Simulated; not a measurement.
**Forms of Si2Te4S: one energy to predict**

These are results of DFT PBE, scalar-relativistic, plane waves, PAW, not measurements. Settings: cutoff 420 eV, Γ-centred meshes spaced at most about 0.3 Å⁻¹, and about 0.25 Å⁻¹ or finer for metals (2π included), Gaussian smearing. No spin polarisation.

These are static total energies at zero pressure. Rows are sorted by volume; energies count from the lowest form computed. Coordination counts Si or Te atoms around S (for each partner element, those within 1.25 times its shortest distance or 1.15 times the sum of covalent radii, where it is the nearest in units of that sum or under 1.3; the shortest distance is added where it is long for a bond).

| row | form | source | atoms | coordination | V (Å³/atom) | gap on mesh (eV) | ΔE (meV/atom) |
| --- | --- | --- | --- | --- | --- | --- | --- |
| 1 | P2/m | invented | 7 | S 6 | 26.1 | 0 | 17 |
| 2 | P-3m1 | invented | 7 | S 6 from 2.9 Å | 26.3 | 0 | 59 |
| 3 | C2/m | invented | 7 | S 4 | 27.1 | 0 | 0 |
| 4 | I4/m | invented | 7 | S 4 | 29.3 | 0 | 67 |
| 5 | P-42m | invented | 7 | S 4 from 2.9 Å | 34.1 | 0 | 128 |
| 6 | Immm | invented | 7 | S 2 | 36.3 | 0 | ? |

The cell of row 6:

```yaml
crystal:
  lattice:
    - [-3.70109, 3.72957, 4.60829]
    - [3.70109, -3.72957, 4.60829]
    - [3.70109, 3.72957, -4.60829]
  atoms:
    - { symbol: Si, position: [0.69319, 0.50000, 0.19319] }
    - { symbol: Si, position: [0.30681, 0.50000, 0.80681] }
    - { symbol: Te, position: [0.65200, 0.92567, 0.27368] }
    - { symbol: Te, position: [0.65200, 0.37832, 0.72632] }
    - { symbol: Te, position: [0.34800, 0.62168, 0.27368] }
    - { symbol: Te, position: [0.34800, 0.07433, 0.72632] }
    - { symbol: S, position: [0.00000, 0.50000, 0.50000] }
```

Q: How far above the lowest form does the open row lie?

A: 176 meV/atom, which puts it above row 5, the highest in the table. Counting Si or Te atoms around S, row 6 has S 2 and the lowest form (row 3) has S 4. Row 6 holds Te–Te pairs (shortest 2.80 Å); in the lowest form (row 3) the shortest Te–Te distance is 3.85 Å.

An observed structure of this formula, if there is one, may be missing.

Weakly bound directions are ill-defined at this level, which has no dispersion term (C2/m, P-3m1, Immm), and this can change margins and order among such cells. Spin–orbit coupling, which can matter for Te, is left out. Cells relaxed within their symmetry can be saddle points. Some candidate types were left out of the draw beforehand, so a known form may be missing.
